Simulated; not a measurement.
## From the elastic tensor of Ta3Sb to moduli and sound speeds

These are results of an electronic-structure code, DFT PBE, scalar-relativistic, plane waves, PAW, not measurements. Plane waves to 420 eV; Γ-centred k mesh 6×6×6; Gaussian smearing of 0.10 eV. No spin polarisation.

Space group Pm-3n (No. 223), cubic, a = 5.297 Å. Around Ta lie 2 Ta at 2.65 Å, 4 Sb at 2.96 Å and 8 Ta at 3.24 Å; Sb has 12 Ta at 2.96 Å.

The cell has the A15 type, in a space group that the part of the Crystallography Open Database at hand lists for this formula; it was reached from a generator's guess. In a metal, frequencies and elastic constants depend on the k mesh and the smearing, soft modes and shear constants most. Spin–orbit coupling is left out, which matters for heavy elements.

Relaxed-ion constants (GPa, on the Cartesian axes of the calculation):
```
355.5 102.3 102.3   0.0   0.0   0.0
102.3 355.5 102.3   0.0   0.0   0.0
102.3 102.3 355.5   0.0   0.0   0.0
  0.0   0.0   0.0  61.6   0.0   0.0
  0.0   0.0   0.0   0.0  61.6   0.0
  0.0   0.0   0.0   0.0   0.0  61.6
```

Density 14.849 g/cm³; 8 atoms in 148.64 Å³.

With S = C⁻¹: B_V = (C11+C22+C33+2(C12+C13+C23))/9, G_V = (C11+C22+C33−C12−C13−C23+3(C44+C55+C66))/15, 1/B_R = S11+S22+S33+2(S12+S13+S23), 15/G_R = 4(S11+S22+S33−S12−S13−S23)+3(S44+S55+S66); Hill is their mean. Then v_l = √((B+4G/3)/ρ), v_t = √(G/ρ), v_m = [(2/v_t³+1/v_l³)/3]^(−1/3) and Θ = (ħ/k_B)·v_m·(6π²n/V)^(1/3) for n atoms in the volume V; E = 9BG/(3B+G), ν = (3B−2G)/(2(3B+G)) and A^U = 5G_V/G_R + B_V/B_R − 6.

```json
{"Bulk modulus, Voigt / Reuss / Hill": "186.7 / 186.7 / 186.7 GPa", "Shear modulus, Voigt / Reuss / Hill": "87.6 / 77.5 / 82.6 GPa", "Young's modulus": "216 GPa", "Poisson ratio": "0.307", "Pugh ratio B/G": "2.26 (over 1.75, the rule of thumb for ductile)", "Universal anisotropy index": "0.65", "Longitudinal and transverse sound speeds": "4471 and 2358 m/s", "Debye temperature from the mean sound speed": "296 K"}
```

The PBE elastic-constant run behind this (8 atoms in its input) took 9.3 min of wall time on one thread of Arm Neoverse V2, with a peak memory of 0.7 GiB. The command was `dft run input.yaml --threads 1 --pin off --max-ram 2560MiB --backend cpu --events-out ev --progress --plain --runs-dir out`. The host was shared, so the time is rough. The program was a development build.
